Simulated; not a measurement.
What a trial cell of SrTiTe2 relaxes into

The calculation used an electronic-structure code, DFT PBE, scalar-relativistic, plane waves, PAW. Cutoff 420 eV, Γ-centred k mesh, Gaussian smearing, no spin polarisation in the final step.

This is the end of a relaxation of cell and atoms.

```yaml
crystal:
  lattice:
    - [2.13539, 1.23287, 7.28119]
    - [-2.13539, 1.23287, 7.28119]
    - [0.00000, -2.46574, 7.28119]
  atoms:
    - { symbol: Sr, position: [0.00000, 0.00000, 0.00000] }
    - { symbol: Ti, position: [0.50000, 0.50000, 0.50000] }
    - { symbol: Te, position: [0.23588, 0.23588, 0.23588] }
    - { symbol: Te, position: [0.76412, 0.76412, 0.76412] }
```

Energies over the elements count from the elements' standard structures at the same level, with no empirical corrections.

(1) What space group does it have?

(2) How far does it lie from the elements in energy?

(3) Is it a metal?

Answers

(1) R-3m (No. 166). Conventional cell: a = 4.271 Å, c = 21.844 Å. Sr has 6 Te at 3.26 Å; Ti has 6 Te at 2.89 Å; Te is coordinated by 3 Ti at 2.89 Å and 3 Sr at 3.26 Å (next Te at 3.90 Å).

(2) -0.96 eV/atom.

(3) Yes, bands cross the Fermi level on the 12×12×12 mesh.

The final run used a 12×12×12 mesh on its 4-atom cell and 0.10 eV smearing. The k mesh leaves about 4 meV/atom of noise in metals. Spin–orbit coupling is left out. The cell came from a trial start, so SrTiTe2 may not exist in this structure.

Cost: 3 runs of about 4.2 core-minutes in all, on Intel Xeon Processor @ 2.70GHz (shared hosts).